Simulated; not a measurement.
# CsCl-type CsI

Level of theory: DFT, PBE, scalar-relativistic, no spin polarisation; plane waves to 420 eV with PAW datasets, 8×8×8 k-mesh, Gaussian smearing of 0.05 eV. The datasets are the program's generated set soft_2.

```
CELL_PARAMETERS angstrom
4.66547 0.00000 0.00000
0.00000 4.66547 0.00000
0.00000 0.00000 4.66547
ATOMIC_POSITIONS crystal
Cs 0.00000 0.00000 0.00000
I 0.50000 0.50000 0.50000
```

The start was a prototype's sites filled with these elements; the Crystallography Open Database holds the compound in this structure.

The cell has space group Pm-3m (read at 0.01 Å). In it the stress is 0.01, 0.01, 0.01, 0.00, 0.00, 0.00 GPa and the largest force component 0.000 eV/Å. Each change below starts from this cell, without further relaxation. Stress is in GPa, positive in compression, in the order xx, yy, zz, yz, xz, xy; energies are counted from the cell above.

What happens when atom 2 (I) is moved by 0.05 Å along x?

The energy changes by 0.6 meV per cell, and the force on it along the shift is -0.0260 eV/Å (−F/u = 0.52 eV/Å²). Stress: 0.01, 0.01, 0.01, 0.00, 0.00, 0.00.
```tsv
atom	Fx (eV/Å)	Fy	Fz
Cs1	0.026	0.000	0.000
I2	-0.026	0.000	0.000
```

One atom was moved along a Cartesian axis, and these forces appeared. Which atom, and about how far?
| atom | Fx (eV/Å) | Fy | Fz |
| --- | --- | --- | --- |
| Cs1 | 0.000 | 0.026 | 0.000 |
| I2 | 0.000 | -0.026 | 0.000 |

Atom 2 (I) is moved by 0.05 Å along y; the energy changes by 0.6 meV per cell. Moving the other atom the opposite way is the same thing.

A single strain component, atoms carried along, gave the stress 0.02, 0.02, 0.02, 0.00, 0.00, -0.12. Which component, and about how large?

An engineering strain of 3 % in xy; the energy changes by 1.2 meV per cell.

A single strain component, atoms carried along, gave the stress 0.02, 0.02, 0.02, -0.12, 0.00, 0.00. Which component, and about how large?

An engineering strain of 3 % in yz; the energy changes by 1.2 meV per cell.

All atoms and the cell are disturbed at random:
```xyz
2
Lattice="4.7437 -0.0250 -0.0335 -0.0250 4.6431 -0.0170 -0.0335 -0.0170 4.6943" Properties=species:S:1:pos:R:3 pbc="T T T"
Cs   -0.0703    0.0089   -0.0481
I     2.4129    2.2916    2.3701
```
Give the energy change, the stress and the forces.

10.1 meV per cell; stress -0.27, 0.10, -0.09, 0.03, 0.12, 0.03 GPa. The gap on the mesh goes from 3.69 eV to 3.61 eV.
```
atom  Fx (eV/Å)      Fy      Fz
 Cs1      0.071  -0.001   0.054
  I2     -0.071   0.001  -0.054
```

All atoms and the cell are disturbed at random:
```xyz
2
Lattice="4.6629 0.0499 -0.0314 0.0499 4.6900 0.0261 -0.0314 0.0261 4.6343" Properties=species:S:1:pos:R:3 pbc="T T T"
Cs   -0.0150    0.1258   -0.2070
I     2.3558    2.2572    2.5215
```
Give the energy change, the stress and the forces.

82.4 meV per cell; stress 0.86, 0.63, 0.67, -0.63, 0.24, -0.27 GPa. The gap on the mesh goes from 3.69 eV to 3.73 eV.
```tsv
atom	Fx (eV/Å)	Fy	Fz
Cs1	0.090	-0.239	0.295
I2	-0.090	0.239	-0.295
```

Semilocal functionals underestimate band gaps, commonly by a third or more. Scalar-relativistic only: spin–orbit splittings of the heavy atoms' levels are missing. The relaxed cell is 7 % larger in volume than the cell of this structure in the Crystallography Open Database (47.62 Å³/atom, 1963).

Time and hardware: 7 timed runs behind this (PBE single point; inputs of 2 atoms) took 4.7 to 19 s of wall time each (median 8.8 s), on 4 threads of Arm Neoverse N1. Launch command: `dft run input.yaml --threads 4 --pin off --max-ram 7168MiB --backend cpu --events-out ev --progress --plain --runs-dir out`. The hosts were shared, so the times are rough. The program was a development build.
